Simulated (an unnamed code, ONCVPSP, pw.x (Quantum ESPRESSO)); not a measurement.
# What a changed setting does to a pw.x run (bcc Tl)

Potential: optimised norm-conserving Vanderbilt (ONCV), ONCVPSP 4.0.1.1 (patched build), PBEsol; core [Xe] 4f14, reference 5d10 6s2 6p1; waves: 6s: rc 2.10 bohr, ncon 3, nbas 6, qcut 3.2 1/bohr, 2 projectors, debl 2.1 Ha; 6p: rc 2.95 bohr, ncon 4, nbas 7, qcut 2.3 1/bohr, 3 projectors, debl 3.8 Ha; 5d: rc 1.50 bohr, ncon 4, nbas 9, qcut 10.6 1/bohr, 2 projectors, debl 1.5 Ha; f scattering state at 0.09 Ha: rc 3.15 bohr, ncon 4, nbas 8, qcut 4 1/bohr, 1 projector; local part: polynomial inside 1.40 bohr (lpopt 4, dvloc0 4 Ha); core correction: none.

The reference run (k-mesh 12³, cutoffs 65/260 Ry, Fermi–Dirac 0.01 Ry, mixing_beta 0.4, conv_thr 1e-9, no spin) gives -0.27 GPa at 28.851 Å³/atom, where all-electron LAPW gives -0.24 GPa. This run, with its own iteration cap, changes electron_maxstep to 4, a wrong or extreme entry chosen on purpose.

```
&control
  calculation='scf', prefix='x', pseudo_dir='./', outdir='./tmp', tstress=.true., disk_io='none'
/
&system
  ibrav=0, nat=1, ntyp=1, ecutwfc=65, ecutrho=260, nbnd=14,
  occupations='smearing', smearing='fd', degauss=0.01
/
&electrons
  conv_thr=1e-09, mixing_beta=0.4, electron_maxstep=4
/
ATOMIC_SPECIES
Tl 1.0 Tl.UPF
CELL_PARAMETERS angstrom
  -1.93211791 1.93211791 1.93211791
  1.93211791 -1.93211791 1.93211791
  1.93211791 1.93211791 -1.93211791
ATOMIC_POSITIONS crystal
Tl 0.0000 0.0000 0.0000
K_POINTS automatic
12 12 12 0 0 0
```

```bash
pw.x < Tl.scf.in > Tl.scf.out
```

Question: How does the run end?

Answer: It does not reach self-consistency within its iteration cap.

```
Message from routine setup:
     using ibrav=0 with symmetry is DISCOURAGED, use correct ibrav instead
     lattice parameter (alat)  =       6.3240  a.u.
     unit-cell volume          =     194.6962 (a.u.)^3
     number of electrons       =        13.00
     number of Kohn-Sham states=           14
     kinetic-energy cutoff     =      65.0000  Ry
     charge density cutoff     =     260.0000  Ry
     scf convergence threshold =      1.0E-09
     Exchange-correlation= PBESOL
     number of k points=    72  Fermi-Dirac smearing, width (Ry)=  0.0100
     iteration #  1     ecut=    65.00 Ry     beta= 0.40
     total energy              =    -100.41706998 Ry
     estimated scf accuracy    <       0.00638305 Ry
     iteration #  2     ecut=    65.00 Ry     beta= 0.40
     total energy              =    -100.41758238 Ry
     estimated scf accuracy    <       0.00056703 Ry
     iteration #  3     ecut=    65.00 Ry     beta= 0.40
     total energy              =    -100.41766463 Ry
     estimated scf accuracy    <       0.00006492 Ry
     iteration #  4     ecut=    65.00 Ry     beta= 0.40
     total energy              =    -100.41766703 Ry
     estimated scf accuracy    <       0.00000192 Ry
     convergence NOT achieved after   4 iterations: stopping
     Message from routine punch:
     Nothing written, as per user request (disk_io='none')
```

The run took about 13 s on one core of a shared host (Neoverse-V2, 32 threads, 247 GiB, load 10).

The version of Quantum ESPRESSO was 7.5.
